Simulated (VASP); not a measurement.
# CaO in VASP: work function with PBE+D3(BJ)

Aim: the work function of CaO with PBE+D3(BJ).

All numbers are computed with VASP 6.6.1; they aren't measurements. Logs are shortened: lines on timing, memory, paths and dates and some standing lists are left out, and cuts for length are marked.

## (1) The slab as given

The cell holds a slab with vacuum, 12 atoms: a = 3.387 Å, b = 3.387 Å, c = 25.976 Å, α = 90.00°, β = 90.00°, γ = 90.00°.

The cell was built by a generator and needn't be a form met in nature.

## (2) Work function, PBE+D3(BJ)

INCAR reads:

```
ALGO = Normal
DIPOL = 0.5 0.5 0.500
EDIFF = 1E-7
ENCUT = 520
GGA = PE
IDIPOL = 3
ISIF = 2
ISMEAR = 0
IVDW = 12
KPAR = 4
LASPH = True
LCHARG = True
LDIPOL = True
LREAL = False
LVACPOTAV = True
LVHAR = True
LWAVE = False
NELM = 80
PREC = Accurate
SIGMA = 0.03
```

KPOINTS reads:

```
k-points
0
Gamma
  8 8 1
```

POSCAR reads:

```
CaO                                     
1.0
    3.3874091600      0.0000000000      0.0000000000
    0.0000000000      3.3874091600      0.0000000000
    0.0000000000      0.0000000000     25.9763000000
  Ca              O             
     6     6
Direct
     1.0000000000000000    0.0000000000000000    0.2696873451456733
     0.5000000000000000    0.5000000000000000    0.3612684372441453
     0.0000000000000000    1.0000000000000000    0.4537699294527207
     0.5000000000000000    0.5000000000000000    0.5462300705472792
     0.0000000000000000    0.0000000000000000    0.6387315627558547
     0.5000000000000000    0.5000000000000000    0.7303126548543267
     0.5000000000000000    0.5000000000000000    0.2703089183172566
     0.0000000000000000    1.0000000000000000    0.3608502005927765
     0.5000000000000000    0.5000000000000000    0.4539572692515322
     0.0000000000000000    0.0000000000000000    0.5460427307484677
     0.5000000000000000    0.5000000000000000    0.6391497994072234
     0.0000000000000000    0.0000000000000000    0.7296910816827432
```

Potentials or basis: VASP PAW PBE potentials, release 64 (Ca_sv, O).

Command:

```bash
cat potpaw_PBE.64/Ca_sv/POTCAR potpaw_PBE.64/O/POTCAR > POTCAR
mpirun -np 4 vasp_std > vasp.out
```

OUTCAR:

```text
EDIFF = 1E-7
   ENCUT = 520
   GGA = PE
   ISIF = 2
   ISMEAR = 0
   IVDW = 12
   LASPH = True
   LREAL = False
   NELM = 80
   PREC = Accurate
 IVDW          = 12

 ion  position               nearest neighbor table
   1  0.000  0.000  0.270-   8 2.37   7 2.40   7 2.40   7 2.40   7 2.40
   2  0.500  0.500  0.361-   7 2.36   8 2.40   8 2.40   8 2.40   8 2.40   9 2.41
   3  0.000  0.000  0.454-   9 2.40   9 2.40   9 2.40   9 2.40  10 2.40   8 2.41
   4  0.500  0.500  0.546-  10 2.40  10 2.40  10 2.40  10 2.40   9 2.40  11 2.41
   5  0.000  0.000  0.639-  12 2.36  11 2.40  11 2.40  11 2.40  11 2.40  10 2.41
   6  0.500  0.500  0.730-  11 2.37  12 2.40  12 2.40  12 2.40  12 2.40
   7  0.500  0.500  0.270-   2 2.36   1 2.40   1 2.40   1 2.40   1 2.40
   8  0.000  0.000  0.361-   1 2.37   2 2.40   2 2.40   2 2.40   2 2.40   3 2.41
   9  0.500  0.500  0.454-   3 2.40   3 2.40   3 2.40   3 2.40   4 2.40   2 2.41
  10  0.000  0.000  0.546-   4 2.40   4 2.40   4 2.40   4 2.40   3 2.40   5 2.41
  11  0.500  0.500  0.639-   6 2.37   5 2.40   5 2.40   5 2.40   5 2.40   4 2.41
  12  0.000  0.000  0.730-   5 2.36   6 2.40   6 2.40   6 2.40   6 2.40

  LATTYP: Found a simple tetragonal cell.
 ALAT       =     3.3874091600
 C/A-ratio  =     7.6684860827

  Lattice vectors:

 A1 = (   3.3874091600,   0.0000000000,   0.0000000000)
 A2 = (   0.0000000000,   3.3874091600,   0.0000000000)
 A3 = (   0.0000000000,   0.0000000000,  25.9763000000)

Analysis of symmetry for initial positions (statically):
=====================================================================
 Subroutine PRICEL returns:
 Original cell was already a primitive cell.

 Routine SETGRP: Setting up the symmetry group for a
 simple tetragonal supercell.

 Subroutine GETGRP returns: Found 16 space group operations
 (whereof  8 operations were pure point group operations)
 out of a pool of 16 trial point group operations.

The static configuration has the point symmetry C_4v.
 The point group associated with its full space group is D_4h.

Analysis of symmetry for dynamics (positions and initial velocities):
=====================================================================
 Subroutine PRICEL returns:
 Original cell was already a primitive cell.

 Routine SETGRP: Setting up the symmetry group for a
 simple tetragonal supercell.

 Subroutine GETGRP returns: Found 16 space group operations
 (whereof  8 operations were pure point group operations)
 out of a pool of 16 trial point group operations.

The dynamic configuration has the point symmetry C_4v.
 The point group associated with its full space group is D_4h.

 Subroutine INISYM returns: Found 16 space group operations
[... 127 lines left out ...]
     AMIX_MAG =   1.60;   BMIX_MAG =  1.00
  volume/ion in A,a.u.               =      24.84       167.62
  Fermi-wavevector in a.u.,A,eV,Ry     =   1.122176  2.120605 17.133536  1.259279
  Thomas-Fermi vector in A             =   2.258835
   LORBIT       =      0    0 simple, 1 ext, 2 COOP (PROOUT), +10 PAW based schemes
   GGA     = PE    functional components
   LHFCALC =     F    Hartree Fock is set to
   AEXX    =    0.0000 exact exchange contribution
   IVDW    =    12    specifies the selected vdW correction
   LEPSILON=     F    determine dielectric tensor
   LRPA    =     F    only Hartree local field effects (RPA)
 non-spin polarized calculation
 Gauss-broadening in eV      SIGMA  =   0.03
  energy-cutoff  :      520.00
  volume of cell :      298.07
 maximum number of plane-waves:      8080
 NGX is ok and might be reduce to    28
   NGX = 13   NGY = 13   NGZ = 97

 number of electron      95.9999991 magnetization

 dipolmoment           0.000000      0.000000     -0.000000 electrons x Angstroem

 Free energy of the ion-electron system (eV)
  ---------------------------------------------------
  ext. energy  EPLUGINS =         0.00000000
  ---------------------------------------------------
  free energy    TOTEN  =       -75.91428511 eV

  energy without entropy =      -75.91428511  energy(sigma->0) =      -75.91428511

 E-fermi :  -0.2157     XC(G=0):  -6.3713

 val. band max:       -0.3986196413   @ k =   0.0000   0.0000   0.0000
 cond. band min:       2.5507514313   @ k =   0.0000   0.0000   0.0000
 fundamental gap:      2.9493710726
 Fermi energy:        -0.2157123857

 k-point     1 :       0.0000    0.0000    0.0000
  band No.  band energies     occupation
      1     -38.4539      2.00000
      2     -38.4538      2.00000
      3     -38.1674      2.00000
      4     -38.1030      2.00000
      5     -37.9918      2.00000
      6     -37.9876      2.00000
[... 889 lines left out ...]
     56       5.9989      0.00000
     57       6.7672      0.00000

------------------------ aborting loop because EDIFF is reached ----------------------------------------

 Edisp (eV)   -2.76107

 E8    (eV) :    -1.2614

  FORCE on cell =-STRESS in cart. coord.  units (eV):
  Direction    XX          YY          ZZ          XY          YZ          ZX
  --------------------------------------------------------------------------------------
  -------------------------------------------------------------------------------------
  Total      -2.41497    -2.41497    -0.30798     0.00000    -0.00000     0.00000
  in kB     -12.98103   -12.98103    -1.65548     0.00000    -0.00000     0.00000
  external pressure =       -9.21 kB  Pullay stress =        0.00 kB

 VOLUME and BASIS-vectors are now :
 -----------------------------------------------------------------------------
  energy-cutoff  :      520.00
  volume of cell :      298.07
      direct lattice vectors                 reciprocal lattice vectors
     3.387409160  0.000000000  0.000000000     0.295210868  0.000000000  0.000000000
     0.000000000  3.387409160  0.000000000     0.000000000  0.295210868  0.000000000
     0.000000000  0.000000000 25.976300000     0.000000000  0.000000000  0.038496630

 POSITION                                       TOTAL-FORCE (eV/Angst)
 -----------------------------------------------------------------------------------
      0.00000      0.00000      7.00548         0.000000     -0.000000      0.001865
      1.69370      1.69370      9.38442        -0.000000     -0.000000      0.004120
      0.00000      0.00000     11.78726         0.000000     -0.000000     -0.000170
      1.69370      1.69370     14.18904        -0.000000     -0.000000      0.000170
      0.00000      0.00000     16.59188         0.000000      0.000000     -0.004120
      1.69370      1.69370     18.97082        -0.000000      0.000000     -0.001865
      1.69370      1.69370      7.02163         0.000000      0.000000      0.003125
      0.00000      0.00000      9.37355         0.000000     -0.000000      0.003480
      1.69370      1.69370     11.79213         0.000000      0.000000     -0.008890
      0.00000      0.00000     14.18417         0.000000     -0.000000      0.008890
      1.69370      1.69370     16.60275        -0.000000      0.000000     -0.003480
      0.00000      0.00000     18.95467        -0.000000     -0.000000     -0.003125
 -----------------------------------------------------------------------------------
    total drift:                                0.000000      0.000000     -0.000000

  FREE ENERGIE OF THE ION-ELECTRON SYSTEM (eV)
  ---------------------------------------------------
  free  energy   TOTEN  =       -78.6753503220 eV

  energy  without entropy=      -78.6753503220  energy(sigma->0) =      -78.67535032

 vacuum level on the upper side and lower side of the slab         3.653         3.653
```

OSZICAR:

```text
N       E                     dE             d eps       ncg     rms          rms(c)
DAV:   1     0.114618109129E+04    0.11462E+04   -0.49796E+04  1838   0.160E+03
DAV:   2     0.222748089204E+02   -0.11239E+04   -0.11009E+04  2194   0.480E+02
DAV:   3    -0.812496158948E+02   -0.10352E+03   -0.10272E+03  2282   0.134E+02
[... 17 lines left out ...]
DAV:  21    -0.759142783201E+02   -0.44066E-04   -0.54713E-06  1539   0.394E-03    0.615E-04
DAV:  22    -0.759142835105E+02   -0.51904E-05   -0.58226E-07  1596   0.182E-03    0.443E-04
DAV:  23    -0.759142848958E+02   -0.13853E-05   -0.80761E-08  1202   0.953E-04    0.125E-04
DAV:  24    -0.759142850876E+02   -0.19182E-06   -0.15403E-08  1268   0.485E-04    0.548E-05
DAV:  25    -0.759142851127E+02   -0.25033E-07   -0.57278E-09  1177   0.307E-04
   1 F= -.78675350E+02 E0= -.78675350E+02  d E =-.384646E-19
```

stdout:

```text
POSCAR found type information on POSCAR CaO
 POSCAR found :  2 types and      12 ions
 scaLAPACK will be used
 LDA part: xc-table for (Slater+PW92), standard interpolation
 POSCAR, INCAR and KPOINTS ok, starting setup
 FFT: planning ... GRIDC
 FFT: planning ... GRID_SOFT
 FFT: planning ... GRID
 WAVECAR not read
 entering main loop
 -----------------------------------------------------------------------------
|                                                                             |
|           W    W    AA    RRRRR   N    N  II  N    N   GGGG   !!!           |
|           W    W   A  A   R    R  NN   N  II  NN   N  G    G  !!!           |
|           W    W  A    A  R    R  N N  N  II  N N  N  G       !!!           |
|           W WW W  AAAAAA  RRRRR   N  N N  II  N  N N  G  GGG   !            |
|           WW  WW  A    A  R   R   N   NN  II  N   NN  G    G                |
|           W    W  A    A  R    R  N    N  II  N    N   GGGG   !!!           |
|                                                                             |
|     Did not find any points to average over, which means that no vacuum     |
|     field-free region was found. Please increase the size of  your cell     |
|     in the dimension of the dipole correction to obtain accurate            |
|     workfunction values.                                                    |
|                                                                             |
 -----------------------------------------------------------------------------
```

It took 1.8 min on 4 MPI ranks of Intel Xeon 6975P-C (Granite Rapids), shared host; peak memory 0.49 GiB.

Results:

| Item | Value |
| --- | --- |
| Free energy | -78.6754 eV |
| Largest force | 0.009 eV/Å |
| Band gap on the k mesh | 2.95 eV, direct |
| Dispersion energy per atom | -0.230 eV |
| Ionisation potential of the upper face | 4.05 eV |

Forces in eV/Å, atoms in the order of the input:
```
Ca   0.000  0.000  0.002
Ca   0.000  0.000  0.004
Ca   0.000  0.000  0.000
Ca   0.000  0.000  0.000
Ca   0.000  0.000 -0.004
Ca   0.000  0.000 -0.002
O    0.000  0.000  0.003
O    0.000  0.000  0.003
O    0.000  0.000 -0.009
O    0.000  0.000  0.009
O    0.000  0.000 -0.003
O    0.000  0.000 -0.003
```
